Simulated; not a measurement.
Crystal: CoP.

```xyz
2
Lattice="0.0000 2.3108 2.3108 2.3108 0.0000 2.3108 2.3108 2.3108 0.0000" Properties=species:S:1:pos:R:3 pbc="T T T"
Co    2.3108    2.3108    2.3108
P     0.0000    0.0000    0.0000
```

The cell was built by a generator and needn't be a form met in nature.

Base run:

```yaml
Program: an electronic-structure code
Functional: PBE
Potentials_or_basis: built-in PAW
Cutoff: "420 eV (not typed: the program's choice for these potentials)"
k_mesh: 8 × 8 × 8
Occupations: fermi-dirac, width 0.05 eV
Spin: collinear spin, ferromagnetic start
Starting_moments: "[4.0, 0.0] μB"
Fixed_moment: 4 μB
```

Its results: pressure 42.3 GPa; site moments Co +2.63; P +0.70 μB.

**Question.** The run is repeated on the same cell with these changes: fixed moment from 4 μB to 3 μB; moments at the start from [4.0, 0.0] to [3.0, 0.0]. What comes out?

**Answer.** Pressure 24.2 GPa; site moments Co +2.15; P +0.42 μB.

Caveats: the total moment is fixed, so each spin has its own Fermi level; a cell with one magnetic atom can't hold antiferromagnetic order, which such compounds often take; the thresholds are loose for stress; the pressure on the cell as given is tens of GPa (some runs).

Timing: two timed runs behind this (PBE single point; inputs of 2 atoms) took 1.3 s of wall time each, on 2 threads of Arm Neoverse V1. Launch command: `dft run input.yaml --threads 2 --pin off --max-ram 5632MiB --backend cpu --events-out ev --progress --plain --runs-dir out`. The hosts were shared with other jobs. The program was a development build.
